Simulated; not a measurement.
PtRh:

```
Rh Pt
1.0
     0.00000    2.43486    2.43486
     2.43486    0.00000    2.43486
     2.43486    2.43486    0.00000
Rh Pt
1 1
Direct
  0.50000 0.50000 0.50000
  0.00000 0.00000 0.00000
```

The cell was built by a generator and needn't be a form met in nature.

* Program: an electronic-structure code
* Task: relaxation of cell and atoms
* Functional: revPBE
* Potentials or basis: built-in PAW
* Cutoff: 420 eV (not typed: the program's choice for these potentials)
* k mesh: 9 × 9 × 9
* Occupations: fermi-dirac, width 0.05 eV
* Spin: no spin polarisation

At the start: volume 14.44 Å³/atom.

Problem. Where does the relaxation end?

Solution. It ends after 8 steps and the volume is 17.51 Å³/atom (+21.3 %); space group Fm-3m (No. 225, to 0.05 Å).

The path:
```tsv
step	energy change (eV)	largest force (eV/Å)	volume (Å³)
1	0.0000	0.0000	28.87
2	-0.8153	0.0000	33.30
3	-0.8601	0.0000	34.47
4	-0.8643	0.0000	34.95
5	-0.8643	0.0000	35.00
6	-0.8692	0.0000	35.00
7	-0.8692	0.0000	35.03
8	-0.8693	0.0000	35.03
```

Final structure:
```yaml
crystal:
  lattice:
    - [0.00000, 2.59692, 2.59692]
    - [2.59692, 0.00000, 2.59692]
    - [2.59692, 2.59692, 0.00000]
  atoms:
    - { symbol: Rh, position: [0.50000, 0.50000, 0.50000] }
    - { symbol: Pt, position: [0.00000, 0.00000, 0.00000] }
```

Caveat: the volume moved by over 15 %; the plane-wave basis is chosen anew once the cell has moved, so the energies of steps on either side of that aren't comparable; the PAW data sets come from PBE, with cores solved anew for the run's functional, which leaves a small shift of forces and pressure.

Time and hardware: the revPBE cell relaxation behind this (2 atoms in its input) took 7.2 s (wall time) on 2 threads of Arm Neoverse V1, with a peak memory of 0.32 GiB. The command was `dft run input.yaml --threads 2 --pin off --max-ram 5632MiB --backend cpu --events-out ev --progress --plain --runs-dir out`. The host was shared, and the program was a development build.
